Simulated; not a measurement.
Relaxing an invented Cu5SnO2 structure

The calculation used an electronic-structure code, DFT PBE, scalar-relativistic, plane waves, PAW. Cutoff 420 eV, Gaussian smearing, Γ-centred meshes. Cell and atoms relax first on a coarse mesh, the cell is then made exact in the group found at 0.06 to 0.08 Å, and last on a converged mesh; the steps can't lower the symmetry of their start. Collinear spin, starting moments Cu 1.0 (×5) μB; the moments died out early, so the last step has no spin.

This trial cell of Cu5SnO2 was written down by chemical analogy (P-3m1, No. 164). Its size is a guess.

```xyz
8
Lattice="2.9000 0.0000 0.0000 -1.4500 2.5115 0.0000 0.0000 0.0000 14.4000" Properties=species:S:1:pos:R:3 pbc="T T T"
Cu    1.4500    0.8372   11.5200
Cu    0.0000    1.6743    2.8800
Cu    1.4500    0.8372    5.0400
Cu    0.0000    0.0000    7.2000
Cu    0.0000    1.6743    9.3600
Sn    0.0000    0.0000    0.0000
O     1.4500    0.8372   13.3920
O     0.0000    1.6743    1.0080
```

The zero of energy is the elements' standard structures at the same level (O₂ as a molecule); no fitted shifts are applied. The references include grey tin.

Task: Describe the relaxed structure.

Result: The symmetry stays P-3m1 (No. 164). The volume per atom grows by 7.5 %, from 13.1 to 14.1 Å³. The shortest distance goes from 1.87 Å (Cu–O) to 2.14 Å (Sn–O). The ratio c/a of the conventional cell changes by a factor of 0.86. Conventional cell: a = 3.119 Å, c = 13.387 Å. Cu on a site of symmetry 3m is surrounded by 1 O at 2.16 Å and 3 Cu at 2.46 Å; Cu on a second site of symmetry 3m has 6 Cu at 2.46–2.48 Å; Cu on a site of symmetry -3m is surrounded by 6 Cu at 2.48 Å; around Sn lie 6 O at 2.14 Å and 6 Sn at 3.12 Å; O is surrounded by 3 Sn at 2.14 Å and 1 Cu at 2.16 Å.

```cif
data_structure
_symmetry_space_group_name_H-M 'P-3m1'
_symmetry_Int_Tables_number 164
_cell_length_a 3.1188
_cell_length_b 3.1188
_cell_length_c 13.3872
_cell_angle_alpha 90.000
_cell_angle_beta 90.000
_cell_angle_gamma 120.000
_cell_volume 112.77
loop_
_atom_site_label
_atom_site_type_symbol
_atom_site_symmetry_multiplicity
_atom_site_Wyckoff_symbol
_atom_site_fract_x
_atom_site_fract_y
_atom_site_fract_z
_atom_site_occupancy
Cu1 Cu 2 d 0.66667 0.33333 0.75292 1
Cu2 Cu 2 d 0.66667 0.33333 0.37271 1
Cu3 Cu 1 b 0.00000 0.00000 0.50000 1
Sn1 Sn 1 a 0.00000 0.00000 0.00000 1
O1 O 2 d 0.66667 0.33333 0.91395 1
```

Task: How does it come out in energy, and is it a metal?

Result: The energy over the elements is −0.19 eV/atom and the gap on the 12×12×4 mesh of the 8-atom cell is 0 eV (a metal).

It lies below the elements, which doesn't yet make it stable against other compounds or structures.

The last run used Gaussian smearing of 0.10 eV. An odd number of electrons in the primitive cell allows no gap without spin; a larger cell or a magnetic state could open one. No Hubbard U is applied to the 3d shell of Cu. Symmetry constrained the relaxation, so the result can be a saddle point.

Cost: of two of the runs behind this (PBE cell relaxation; inputs of 8 atoms), the shorter needed 2.6 min of wall time and the longer 3.2 min, on one thread of Intel Xeon Platinum 8488C (Sapphire Rapids). Launch command: `dft run input.yaml --threads 1 --pin off --max-ram 2560MiB --backend cpu --events-out ev --progress --plain --runs-dir out`. The hosts were shared, and the program was a development build.
